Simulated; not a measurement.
# Polymorphs of Si4F

Theory: DFT PBE, scalar-relativistic, plane waves, PAW. All cells share a 420 eV cutoff and Γ-centred k meshes spaced at most about 0.3 Å⁻¹ (about 0.25 or finer for metals, 2π included). No spin polarisation.

Energies over the elements count from the elements' standard structures at the same level (F₂ as a molecule), with no fitted energy shifts.

These are static total energies at zero pressure. The comparison covers the computed candidates alone. Weakly bound directions are ill-defined at this level, which has no dispersion term (Pm, P6mm, P6/mmm at 18.7 Å³/atom), and this can change margins and order among such cells.

Invented guesses were relaxed alike, and ends that match in structure were merged. ΔE counts from the first row. Coordination counts Si atoms around F (those within 1.25 times the shortest such distance or 1.15 times the sum of covalent radii; a plus sign parts nearer from farther groups; the shortest distance is added where it is long for a bond). The ends were matched against large subsets of the Crystallography Open Database and the Materials Project, so a missing match doesn't prove that a structure is unreported.

```csv
#,reached from,type and space group,atoms,Å³/atom,coordination,ΔE (meV/atom),gap on mesh (eV),in databases
1,"a relaxed cell, shaken at random and relaxed again",Pm (No. 6),10,24.0,F 1,0,0.00,no match
2,SrAl4 type (I4/mmm),I4/mmm (No. 139),5,16.6,F 16+2 from 3.1 Å,117,0.00,no match
3,random cell,P6mm (No. 183),5,24.2,F 1,242,0.00,no match
4,random cell,P6/mmm (No. 191),5,17.3,F 2,395,0.00,no match
5,random cell,I4/mmm (No. 139),5,19.1,F 8 from 2.6 Å,580,0.00,no match
6,Hg4Pt type (Im-3m),Im-3m (No. 229),5,16.6,F 8 from 2.4 Å,737,0.00,no match
7,random cell,P6/mmm (No. 191),5,18.7,F 2,880,0.00,no match
8,Mn4N type (Pm-3m),Pm-3m (No. 221),5,16.8,F 6 from 2.2 Å,903,0.00,no match
```

The lowest: Space group Pm (No. 6), monoclinic, a = 6.948 Å, b = 4.360 Å, c = 8.047 Å, β = 99.6°. Si on its first site has 6 Si at 2.41–2.64 Å; Si on its second site is surrounded by 4 Si at 2.33–2.42 Å; Si on its third site is surrounded by 4 Si at 2.29–2.50 Å; around Si on its fourth site lie 6 Si at 2.38–2.64 Å; around F on its first site lies 1 Si at 1.63 Å; 5 more sites not described. Its energy over the elements is −0.29 eV/atom. A negative formation energy is needed for stability but isn't enough: competing phases decide. An observed structure of this formula, if there is one, may be missing.

Space group Pm (No. 6). a = 6.948 Å, b = 4.360 Å, c = 8.047 Å, α = 90.00°, β = 99.59°, γ = 90.00°
```json
{"atom": "Si", "site": "1a", "symmetry": "m", "x": "0.1887", "y": "0.0000", "z": "0.4152"}
{"atom": "Si", "site": "1b", "symmetry": "m", "x": "0.9224", "y": "0.5000", "z": "0.9946"}
{"atom": "Si", "site": "1a", "symmetry": "m", "x": "0.9450", "y": "0.0000", "z": "0.6111"}
{"atom": "Si", "site": "1b", "symmetry": "m", "x": "0.0013", "y": "0.5000", "z": "0.2934"}
{"atom": "Si", "site": "1b", "symmetry": "m", "x": "0.0272", "y": "0.5000", "z": "0.7344"}
{"atom": "Si", "site": "1a", "symmetry": "m", "x": "0.8392", "y": "0.0000", "z": "0.3259"}
{"atom": "Si", "site": "1b", "symmetry": "m", "x": "0.2575", "y": "0.5000", "z": "0.5539"}
{"atom": "Si", "site": "1a", "symmetry": "m", "x": "0.7788", "y": "0.0000", "z": "0.0209"}
{"atom": "F", "site": "1b", "symmetry": "m", "x": "0.4948", "y": "0.5000", "z": "0.6009"}
{"atom": "F", "site": "1a", "symmetry": "m", "x": "0.5451", "y": "0.0000", "z": "0.9497"}
```

The second: Space group I4/mmm (No. 139), tetragonal, a = 4.214 Å, c = 9.334 Å. Around Si on a site of symmetry -4m2 lie 4 Si at 2.42 Å, 4 Si at 2.98 Å and 4 F at 3.14 Å; Si on a site of symmetry 4mm is surrounded by 1 Si at 2.28 Å, 4 Si at 2.42 Å, 4 F at 3.19 Å and 1 F at 3.53 Å; around F lie 16 Si at 3.14–3.19 Å and 2 Si at 3.53 Å (long contacts). Counting Si atoms around F, the first has F 1 and the second has F 16+2 from 3.1 Å. The first holds Si–Si nets (shortest 2.29 Å); the second holds Si–Si bonds in all directions (shortest 2.28 Å). Shaken at random and relaxed again, row 4 falls into row 1, 0.40 eV/atom lower, so it is a saddle point or a shallow minimum. Cells without such a test can be saddle points.

```yaml
crystal:
  lattice:
    - [-2.10703, 2.10703, 4.66708]
    - [2.10703, -2.10703, 4.66708]
    - [2.10703, 2.10703, -4.66708]
  atoms:
    - { symbol: Si, position: [0.75000, 0.25000, 0.50000] }
    - { symbol: Si, position: [0.25000, 0.75000, 0.50000] }
    - { symbol: Si, position: [0.37770, 0.37770, 0.00000] }
    - { symbol: Si, position: [0.62230, 0.62230, 0.00000] }
    - { symbol: F, position: [0.00000, 0.00000, 0.00000] }
```

Some candidate types were left out of the draw beforehand, so a known form may be missing.
